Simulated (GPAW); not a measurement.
# Screening of a field by H-BN-H chair monolayer

Aim: the dipole that a field along the normal induces in H-BN-H chair monolayer.

Method: GPAW, PAW setups; layer in a repeated cell with vacuum, relaxation of atoms and in-plane cell, in the first sound run; inputs show where later runs differ, in GPAW 26.7.0.

Report form: the programs' logs are mostly left out.

## 1. Starting point

The cell holds 4 atoms: 2 H, 1 N and 1 B. Cell: a = 2.557 Å, b = 2.557 Å, c = 16.687 Å, α = 90.0°, β = 90.0°, γ = 120.0°. Vacuum lies along c.

## 2. Relaxation

Forces are removed first; all later runs use this geometry.

run.py

```python
import json
import numpy as np
from ase import Atoms
from ase.filters import FrechetCellFilter
from ase.optimize import BFGS
from gpaw import GPAW, PW

slab = Atoms(
    ['H', 'N', 'B', 'H'],
    positions=[
        [1.27875, 0.73829, 7.00000],
        [1.27875, 0.73829, 8.02000],
        [-0.00000, 1.47657, 8.53667],
        [-0.00000, 1.47657, 9.68667]],
    cell=[[2.5575, 0.0, 0.0], [-1.27875, 2.21486, 0.0], [0.0, 0.0, 16.6867]],
    pbc=[True, True, True])

slab.calc = GPAW(mode=PW(600), xc='PBE', kpts={'size': (12, 12, 1), 'gamma': True},
                 occupations={'name': 'fermi-dirac', 'width': 0.05}, nbands='200%',
                 convergence={'density': 1e-05}, maxiter=200,
                 symmetry={'tolerance': 1e-3}, txt='slab.txt')
result = {}
# The in-plane cell is free; stress needs a cell that repeats along all three vectors
path = []
opt = BFGS(FrechetCellFilter(slab, mask=[1, 1, 0, 0, 0, 1]), maxstep=0.2)
opt.attach(lambda: path.append((slab.get_potential_energy(), slab.positions.tolist(), slab.get_forces().tolist())))
result['relaxed'] = bool(opt.run(fmax=0.02, steps=45))
result['path'] = path
result['cell'] = slab.cell.tolist()
print('in-plane lattice', slab.cell.cellpar().round(4)[[0, 1, 5]])
energy = slab.get_potential_energy()
fermi = slab.calc.get_fermi_level()
v = slab.calc.get_electrostatic_potential().mean((0, 1)) - fermi
n = slab.calc.get_pseudo_density().mean((0, 1))
L = slab.cell[2, 2]
z = np.arange(len(v)) * L / len(v)
low, high = slab.positions[:, 2].min(), slab.positions[:, 2].max()
below, above = np.interp([low - 4.8, high + 4.8], z, v)
slopes = [np.interp(x, z, np.gradient(v, z)) for x in (low - 4.8, high + 4.8)]
eps = np.array([[slab.calc.get_eigenvalues(k, s) for k in range(len(slab.calc.get_ibz_k_points()))]
                for s in range(slab.calc.get_number_of_spins())]) - fermi
top, bottom = eps[eps < 0].max(), eps[eps > 0].min()
dipole = slab.get_dipole_moment()[2]
print(f'energy {energy:.4f} eV, Fermi level {fermi:.4f} eV, dipole {dipole:.5f} e A')
print(f'potential 4.8 A off the faces, from the Fermi level: lower {below:.4f} eV, upper {above:.4f} eV')
print(f'slope of the potential there: lower {slopes[0]:.5f}, upper {slopes[1]:.5f} eV/A')
print(f'nearest levels on the mesh: {top:.4f} and {bottom:.4f} eV')
print('magnetic moment', round(slab.get_magnetic_moment(), 3))
result.update(energy=energy, fermi=fermi, dipole=dipole, below=below, above=above, slopes=slopes, edges=[top, bottom],
              z=z.tolist(), v=v.tolist(), n=n.tolist(), positions=slab.positions.tolist(),
              forces=slab.get_forces(apply_constraint=False).tolist(), moments=slab.get_magnetic_moments().tolist())
json.dump(result, open('result.json', 'w'))
```

On the command line:

```
$ OMP_NUM_THREADS=1 OPENBLAS_NUM_THREADS=1 python run.py
```

Elapsed: 36 s, on 1 thread of Arm Neoverse V2, shared host; peak memory 0.2 GiB.

Numbers from this step:

```
dipole along the normal                    : -0.1768 e·Å
levels nearest the Fermi level on the mesh : -1.607, 1.588 eV from the Fermi level
```

Table of electrostatic potential energy of an electron (without an applied field's), less the Fermi level, planar mean by z:

```
z (Å)  electrostatic potential energy of an electron (without an applied field's), less the Fermi level, planar mean (eV)
  0.0                                                                                                                4.23
  0.5                                                                                                                4.07
  1.0                                                                                                                3.90
  1.5                                                                                                                3.73
  2.0                                                                                                                3.56
  2.5                                                                                                                3.39
  3.0                                                                                                                3.22
  3.5                                                                                                                3.05
  4.0                                                                                                                2.88
  4.5                                                                                                                2.71
  5.0                                                                                                                2.53
  5.5                                                                                                                2.31
  6.0                                                                                                                1.95
  6.5                                                                                                               0.868
  7.0                                                                                                               -1.82
  7.5                                                                                                               -2.88
  8.0                                                                                                               -20.9
  8.5                                                                                                               -17.7
  9.0                                                                                                               -2.87
  9.5                                                                                                                2.33
 10.0                                                                                                                3.82
 10.5                                                                                                                5.79
 11.0                                                                                                                6.05
 11.5                                                                                                                5.96
 12.0                                                                                                                5.81
 12.5                                                                                                                5.65
 13.0                                                                                                                5.48
 13.5                                                                                                                5.31
 14.0                                                                                                                5.14
 14.5                                                                                                                4.97
 15.0                                                                                                                4.80
 15.5                                                                                                                4.63
 16.0                                                                                                                4.47
 16.5                                                                                                                4.30
```

Pseudo valence density, planar mean against z:

```
z (Å)  pseudo valence density, planar mean (e/Å³)
    4                                      3.9e-5
    5                                      6.6e-4
    6                                      0.0131
    7                                       0.253
    8                                        1.11
    9                                       0.349
   10                                       0.145
   11                                     0.00627
   12                                      2.3e-4
   13                                      8.7e-6
```

The relaxation lowered the energy of the cell by 0.0370 eV (energies extrapolated to zero smearing; the optimiser's log prints free energies). The largest force left on a free atom is 0.019 eV/Å.

## 3. Plane waves, PBE

With the geometry fixed, the planar mean of the potential gives the vacuum level on each side.

This step: GPAW, PAW setups; slab in vacuum (GPAW 26.7.0).

The cell differs from the one that the last finished run ended in (c 16.687 → 16.754 Å).

Changes to run.py since step 2:

```diff
@@ -3,4 +3,2 @@
 from ase import Atoms
-from ase.filters import FrechetCellFilter
-from ase.optimize import BFGS
 from gpaw import GPAW, PW
@@ -10,22 +8,15 @@
     positions=[
-        [1.27875, 0.73829, 7.00000],
-        [1.27875, 0.73829, 8.02000],
-        [-0.00000, 1.47657, 8.53667],
-        [-0.00000, 1.47657, 9.68667]],
-    cell=[[2.5575, 0.0, 0.0], [-1.27875, 2.21486, 0.0], [0.0, 0.0, 16.6867]],
-    pbc=[True, True, True])
+        [1.27989, 0.73895, 7.00000],
+        [1.27989, 0.73895, 8.03383],
+        [-0.00000, 1.47789, 8.55340],
+        [-0.00000, 1.47789, 9.75377]],
+    cell=[[2.55978, 0.0, 0.0], [-1.27989, 2.21684, 0.0], [0.0, 0.0, 16.7538]],
+    pbc=[True, True, False])
 
-slab.calc = GPAW(mode=PW(600), xc='PBE', kpts={'size': (12, 12, 1), 'gamma': True},
+slab.calc = GPAW(mode=PW(500), xc='PBE', kpts={'size': (12, 12, 1), 'gamma': True},
                  occupations={'name': 'fermi-dirac', 'width': 0.05}, nbands='200%',
                  convergence={'density': 1e-05}, maxiter=200,
+                 poissonsolver={'dipolelayer': 'xy'},
                  symmetry={'tolerance': 1e-3}, txt='slab.txt')
 result = {}
-# The in-plane cell is free; stress needs a cell that repeats along all three vectors
-path = []
-opt = BFGS(FrechetCellFilter(slab, mask=[1, 1, 0, 0, 0, 1]), maxstep=0.2)
-opt.attach(lambda: path.append((slab.get_potential_energy(), slab.positions.tolist(), slab.get_forces().tolist())))
-result['relaxed'] = bool(opt.run(fmax=0.02, steps=45))
-result['path'] = path
-result['cell'] = slab.cell.tolist()
-print('in-plane lattice', slab.cell.cellpar().round(4)[[0, 1, 5]])
 energy = slab.get_potential_energy()
```

The job ended after 7.3 s (1 thread; peak memory 0.16 GiB).

This step gave:

```
dipole along the normal                    : -0.1397 e·Å
levels nearest the Fermi level on the mesh : -1.221, 1.505 eV from the Fermi level
upper work function                        : 6.886 eV
lower work function                        : 2.432 eV
upper ionisation energy                    : 8.107 eV
```

Table of electrostatic potential energy of an electron (without an applied field's), less the Fermi level, planar mean by z:

```
z (Å)  electrostatic potential energy of an electron (without an applied field's), less the Fermi level, planar mean (eV)
  0.0                                                                                                                4.66
  0.5                                                                                                                2.43
  1.0                                                                                                                2.43
  1.5                                                                                                                2.43
  2.0                                                                                                                2.43
  2.5                                                                                                                2.43
  3.0                                                                                                                2.43
  3.5                                                                                                                2.43
  4.0                                                                                                                2.43
  4.5                                                                                                                2.42
  5.0                                                                                                                2.41
  5.5                                                                                                                2.35
  6.0                                                                                                                2.14
  6.5                                                                                                                1.25
  7.0                                                                                                               -1.51
  7.5                                                                                                               -2.14
  8.0                                                                                                               -20.0
  8.5                                                                                                               -17.5
  9.0                                                                                                               -3.07
  9.5                                                                                                                2.85
 10.0                                                                                                                4.09
 10.5                                                                                                                6.34
 11.0                                                                                                                6.78
 11.5                                                                                                                6.86
 12.0                                                                                                                6.88
 12.5                                                                                                                6.88
 13.0                                                                                                                6.88
 13.5                                                                                                                6.88
 14.0                                                                                                                6.89
 14.5                                                                                                                6.89
 15.0                                                                                                                6.89
 15.5                                                                                                                6.89
 16.0                                                                                                                6.89
 16.5                                                                                                                6.20
```

The pseudo valence density, planar mean by z:

```
z (Å)  pseudo valence density, planar mean (e/Å³)
    4                                      6.0e-5
    5                                      7.6e-4
    6                                      0.0128
    7                                       0.243
    8                                        1.09
    9                                       0.360
   10                                       0.153
   11                                     0.00632
   12                                      2.3e-4
   13                                      8.9e-6
```

Force by atom:

```
atom  x (eV/Å)  y (eV/Å)  z (eV/Å)   size
  H1     0.000     0.000    -0.151  0.151
  N2     0.000     0.000     0.071  0.071
  B3     0.000     0.000     0.094  0.094
  H4     0.000     0.000    -0.035  0.035
```

The layer is gapped, so the Fermi level lies somewhere inside the gap, set by smearing and numerics, and these work functions are no property of the material; the band edges below the vacuum level are. The potential is flat to 6.0e-4 eV/Å where it is read, so the vacuum is wide enough.

## 4. Field on

A uniform field along the normal polarises the slab; the atoms stay fixed, so this is the electronic response alone.

Changes to run.py since step 3:

```diff
@@ -4,2 +4,3 @@
 from gpaw import GPAW, PW
+from gpaw.external import ConstantElectricField
 
@@ -19,2 +20,3 @@
                  poissonsolver={'dipolelayer': 'xy'},
+                 external=ConstantElectricField(-0.2, [0, 0, 1]),
                  symmetry={'tolerance': 1e-3}, txt='slab.txt')
```

Run time: 21 s. Hardware: 1 thread; peak memory 0.22 GiB.

This step gave:

| Quantity | Value |
| --- | --- |
| dipole along the normal | -0.1612 e·Å |
| levels nearest the Fermi level on the mesh | -1.773, 1.244 eV from the Fermi level |
| potential below the slab, the applied field's own ramp left out | 1.505 eV from the Fermi level |
| potential above the slab, the applied field's own ramp left out | 6.648 eV from the Fermi level |

Electrostatic potential energy of an electron (without an applied field's), less the Fermi level, planar mean against z:

z (Å), electrostatic potential energy of an electron (without an applied field's), less the Fermi level, planar mean (eV) and a bar from the least value:
```
        0        4.1 ###########################
        1        1.5 ########################
        2        1.5 ########################
        3        1.5 ########################
        4        1.5 ########################
        5        1.5 ########################
        6        1.2 ########################
        7       -2.3 ####################
        8      -20.6 
        9       -3.5 ###################
       10        3.8 ###########################
       11        6.5 ##############################
       12        6.6 ##############################
       13        6.6 ##############################
       14        6.6 ##############################
       15        6.6 ##############################
       16        6.6 ##############################
```

Force by atom:

```
atom  x (eV/Å)  y (eV/Å)  z (eV/Å)   size
  H1     0.000     0.000    -0.128  0.128
  N2    -0.001     0.000     0.062  0.062
  B3     0.000     0.000     0.065  0.065
  H4     0.000     0.000    -0.021  0.021
```

The dipole is now -0.161 e Å, against -0.14 in the run without a field.

(Continued in part 2 of 3.)

[Logs are printed without paths, hosts, clocks, repeated set-up lines and the standing remarks that a program may print on its own settings, such as how far it seeks lower states.]

[Hosts, paths, dates, database ids (printed as entryN), source tags and the programs' standing remarks are cut or masked in the printed files.]
